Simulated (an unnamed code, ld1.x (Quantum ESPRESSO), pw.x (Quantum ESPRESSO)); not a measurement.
Equation-of-state test of one TM potential (bromine)

bromine, norm-conserving Troullier–Martins (Kleinman–Bylander form), made with ld1.x (Quantum ESPRESSO) 7.5 (PBE, scalar-relativistic). Core [Ar] 3d10, reference 4s2 4p5. Waves: 4s (bound): rc 1.45 bohr; 4p (bound): rc 1.80 bohr; 4d channel at -0.15 Ry: rc 1.50 bohr. Local part: all-electron potential smoothed inside 1.10 bohr (lloc = -2). Core correction: none.

Atomic tests: cutoffs needed: 45 Ry and 60 Ry (the cutoffs (Ry, on a coarse ladder) from which the occupation-weighted sum of valence levels, in a spherical-Bessel basis at the reference potential, stays within 10 and 1 mRy of its value at 400 Ry); ghost test: no extra level below or beside the all-electron valence levels (s, p, d, f tested) (spherical-Bessel basis up to 400 Ry, 20 bohr box); largest excitation error: +28 meV (all-electron minus pseudo) for 4s2 4p1, out of 7 test configurations.

Crystal test: bcc Br in pw.x 7.5, no spin, 12³ k-points, Fermi–Dirac smearing 0.01 Ry, cutoffs 75/300 Ry. The reference is all-electron LAPW (unnamed code) with the same functional, mesh and smearing; V0 and B0 come from Birch–Murnaghan fits to the pressures at five volumes. Errors are pseudo minus all-electron; Δ is the rms difference of the E(V) curves that follow from these fits, minima aligned, over ±6 % about the mean V0. Mesh and smearing are coarse, so the numbers serve the comparison and aren't converged zero-temperature values; the lattice is a test structure that the element need not adopt.

```
V (Å³/atom)  P all-electron (GPa)  P pseudo (GPa)
     25.944                  1.33            1.06
     26.626                  0.53            0.28
     27.309                 -0.15           -0.37
     27.992                 -0.72           -0.92
     28.674                 -1.20           -1.39
```

All-electron: a0 = 3.787 Å (V0 = 27.15 Å³/atom), B0 = 25.7 GPa.

Pseudopotential: mean pressure error (GPa): -0.23; a0 (Å): 3.775; a0 error (%): -0.30; B0 error (%): +2.1; Δ (meV/atom): 1.4.

At the middle volume, how do free energy and pressure move when the wave cutoff is lowered (ecutrho kept at four times it)?

```json
{"cutoff (Ry)": "34", "shift of F (meV/atom)": "+239.9", "shift of P (GPa)": "+0.01"}
{"cutoff (Ry)": "45", "shift of F (meV/atom)": "+109.5", "shift of P (GPa)": "-1.52"}
{"cutoff (Ry)": "60", "shift of F (meV/atom)": "+9.8", "shift of P (GPa)": "-0.29"}
```

Input at the middle volume:

```
&control
  calculation='scf', prefix='x', pseudo_dir='./', outdir='./tmp', tstress=.true., disk_io='none'
/
&system
  ibrav=0, nat=1, ntyp=1, ecutwfc=75, ecutrho=300, nbnd=11,
  occupations='smearing', smearing='fd', degauss=0.01
/
&electrons
  conv_thr=1e-09, mixing_beta=0.4, electron_maxstep=70
/
ATOMIC_SPECIES
Br 1.0 Br.UPF
CELL_PARAMETERS angstrom
  -1.89706379 1.89706379 1.89706379
  1.89706379 -1.89706379 1.89706379
  1.89706379 1.89706379 -1.89706379
ATOMIC_POSITIONS crystal
Br 0.0000 0.0000 0.0000
K_POINTS automatic
12 12 12 0 0 0
```

```bash
pw.x < Br.scf.in > Br.scf.out
```

Lines of the output:

```
Message from routine setup:
     using ibrav=0 with symmetry is DISCOURAGED, use correct ibrav instead
     lattice parameter (alat)  =       6.2093  a.u.
     unit-cell volume          =     184.2903 (a.u.)^3
     number of electrons       =         7.00
     number of Kohn-Sham states=           11
     kinetic-energy cutoff     =      75.0000  Ry
     charge density cutoff     =     300.0000  Ry
     scf convergence threshold =      1.0E-09
     Exchange-correlation= PBE
     number of k points=    72  Fermi-Dirac smearing, width (Ry)=  0.0100
     iteration #  1     ecut=    75.00 Ry     beta= 0.40
     c_bands:  1 eigenvalues not converged
     c_bands:  1 eigenvalues not converged
     c_bands:  1 eigenvalues not converged
     c_bands:  1 eigenvalues not converged
     total energy              =     -26.82317629 Ry
     estimated scf accuracy    <       0.00034516 Ry
     iteration #  2     ecut=    75.00 Ry     beta= 0.40
     total energy              =     -26.82321835 Ry
     estimated scf accuracy    <       0.00008250 Ry
     iteration #  3     ecut=    75.00 Ry     beta= 0.40
     total energy              =     -26.82323267 Ry
     estimated scf accuracy    <       0.00000441 Ry
     iteration #  4     ecut=    75.00 Ry     beta= 0.40
     total energy              =     -26.82323347 Ry
     estimated scf accuracy    <       0.00000001 Ry
     iteration #  5     ecut=    75.00 Ry     beta= 0.40
     total energy              =     -26.82323354 Ry
     estimated scf accuracy    <          1.1E-09 Ry
     iteration #  6     ecut=    75.00 Ry     beta= 0.40
     the Fermi energy is     3.6679 ev
!    total energy              =     -26.82323354 Ry
     estimated scf accuracy    <          2.8E-10 Ry
     smearing contrib. (-TS)   =      -0.00801575 Ry
     The total energy is F=E-TS. E is the sum of the following terms:
     one-electron contribution =       0.56475525 Ry
     hartree contribution      =       2.60068294 Ry
     xc contribution           =      -5.10954426 Ry
     ewald contribution        =     -24.87111172 Ry
     convergence has been achieved in   6 iterations
          total   stress  (Ry/bohr**3)                   (kbar)     P=       -3.74
     Message from routine punch:
     Nothing written, as per user request (disk_io='none')
```

The run at the middle volume (72 k-points, 6 iterations) took about 22 s on one core of a shared host (Neoverse-V1, 32 threads, 247 GiB, load 21).
